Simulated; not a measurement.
All numbers below come from DFT PBE, scalar-relativistic, plane waves, PAW. Cutoff 420 eV, Γ-centred meshes of about 0.25 Å⁻¹ or finer for metals and 0.3 Å⁻¹ for insulators (2π included), Gaussian smearing. No spin polarisation.

Temperature and zero-point effects are left out.

Two relaxed structures of Be₂CdO₃:

A.

```xyz
12
Lattice="4.5469 -2.5949 0.0000 4.5469 2.5949 0.0000 0.0000 0.0000 4.7272" Properties=species:S:1:pos:R:3 pbc="T T T"
Be    2.9115   -0.8023    4.7103
Be    2.9115    0.8023    2.3467
Be    6.1823    0.8023    2.3467
Be    6.1823   -0.8023    4.7103
Cd    4.5469    1.6151    0.0612
Cd    4.5469   -1.6151    2.4248
O     2.6296    0.6745    0.6969
O     6.4642    0.6745    0.6969
O     4.5469   -1.2814    0.1875
O     2.6296   -0.6745    3.0604
O     6.4642   -0.6745    3.0604
O     4.5469    1.2814    2.5511
```

B.

```xyz
6
Lattice="2.9393 0.0000 0.0000 -1.4697 2.5455 0.0000 0.0000 0.0000 7.7672" Properties=species:S:1:pos:R:3 pbc="T T T"
Be    1.4697    0.8485    4.9237
Be    0.0000    1.6970    2.7549
Cd    0.0000    0.0000    0.0357
O     1.4697    0.8485    6.4977
O     0.0000    1.6970    4.3514
O     0.0000    0.0000    2.2139
```

Task: Which form is favoured at zero pressure, and by what margin per atom?

Result: A is lower, by 251 meV/atom. A has Be and Cd ordered on wurtzite sites, space group Cmc2_1 (No. 36), 9.3 Å³/atom and a gap of 2.00 eV on its mesh; B has Be and Cd ordered on zinc blende sites, space group P3m1 (No. 156), 9.7 Å³/atom and a gap of 0.77 eV. Counting O atoms around Be and Cd (those within 1.25 times the shortest such distance or 1.15 times the sum of covalent radii, 1.27 where that leaves under three; a plus sign parts nearer from farther groups), A has Be 4, Cd 4+1 and B has Be 1+3, Cd 4. The denser one is the lower, and pressure would at first widen the difference. In A, Be is surrounded by 4 O at 1.66–1.72 Å; around Cd lie 4 O at 2.23–2.30 Å and 1 O at 2.51 Å; O on a site of symmetry 1 is surrounded by 3 Be at 1.66–1.68 Å and 1 Cd at 2.23 Å; 1 more site not described. In B, Be on its first site is surrounded by 1 O at 1.57 Å and 3 O at 1.79 Å; Cd has 4 O at 2.14–2.18 Å; O on its first site has 1 Be at 1.57 Å and 3 Cd at 2.14 Å; 3 more sites not described. Both come from trial cells of a structure search.

Kohn–Sham gaps at this level usually fall short of measured ones. With atoms moved at random, A came back. B had no clear such test and can be a saddle point.

Wall times, where recorded: PBE cell relaxation (2 runs, 6 to 12 atoms), 57 s to 2 min each on one thread; PBE phonon run, 7.3 min on 3 threads. They ran on Intel Xeon Platinum 8259CL (Skylake/Cascade Lake). Launch command of the longest: `dft run input.yaml --threads 3 --pin off --max-ram 7680MiB --backend cpu --events-out ev --progress --plain --runs-dir out`. Each time covers all that its run computed. The hosts were shared, and the program was a development build.
